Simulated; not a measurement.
A 12-atom cell of HfSnO4 built on tetragonal HfO2 (relaxed group P2_1/m) (no longer in that coordination), relaxed with r2SCAN. It is monoclinic, P2_1/m (No. 11); a = 5.434 Å, b = 3.457 Å, c = 7.538 Å, β = 102.0° in the conventional setting, 11.54 Å³ an atom. Around Hf lie 7 O at 2.03–2.36 Å; around O lie 3 Hf at 2.07–2.36 Å and 1 Sn at 2.09 Å; around O lie 3 Hf at 2.03–2.15 Å; around Sn lie 7 O at 2.04–2.36 Å; around O lie 3 Sn at 2.04–2.36 Å and 1 Hf at 2.12 Å; around O lie 3 Sn at 2.04–2.22 Å.

The questions ask for values computed with a plane-wave code on this geometry. Simulation only: non-magnetic, and no claim that this is the phase found in nature.

(1) Is there a gap with r2SCAN, and of what kind?

(2) How does the gap change from r2SCAN to PBE+SOC (6×8×4)?

(3) What does HSE06 give for the gap (4×4×2 mesh)?

(4) Estimate the gap with PBE0 on 4×4×2.

(5) What are ε∞ and the Born charges with r2SCAN?

## Answers

(1) The r2SCAN gap is indirect, 3.35 eV (D–B (0.48 of the way from D) to Γ), below the direct gap of 3.37 eV at Γ. Least and direct gap differ so little that the kind isn't settled.

(2) PBE+SOC gives an indirect gap of 2.76 eV, from D–B (0.50 of the way from D) to Γ; the least direct gap is 2.81 eV at Γ. Spin-orbit coupling itself accounts for -0.01 eV. The gap differs by -0.59 eV from r2SCAN's.

(3) With HSE06 the valence top lies at D–B (0.50 of the way from D) and the conduction bottom at Γ, 4.32 eV higher; the smallest vertical gap, at Γ, is 4.34 eV. The gap differs by +0.97 eV from r2SCAN's.

(4) With PBE0 the valence top lies at D–B (0.50 of the way from D) and the conduction bottom at Γ, 5.05 eV higher; the smallest vertical gap, at Γ, is 5.08 eV. The gap differs by +1.70 eV from r2SCAN's.

(5) The clamped-ion dielectric constant comes out as a tensor with principal values 4.25, 4.47, 4.65. Born charges, averaged over directions: Hf +4.91, O -2.43 to -2.07, Sn +4.37 e. The program notes that the ground state's band table doesn't vouch for all the bands that the response reads.

Only the levels marked +SOC include spin-orbit coupling.

Where an edge lies off the special points, it is a point of the mesh or the k point where a search put PBE's edge or least direct gap, reused for the other functionals, whose own edges may lie a little apart.

The meshes of the hybrids are coarse, so their gaps aren't converged to the digits shown.

Cost: 8 timed runs behind this (inputs of 12 atoms) needed 16 s to 4.7 min of wall time each (median 62 s), on one NVIDIA H100 GPU, with 2 threads of AMD EPYC 7R13 (Zen 3). For example: PBE band structure, 16 s; r2SCAN single point, 27 s; r2SCAN relaxation, 37 s; HSE06 single point, 86 s; PBE0 single point, 90 s; PBE relaxation, 4.7 min. The times give a sense of scale, and aren't a controlled comparison. The hosts were shared with other jobs. The program was a development build.
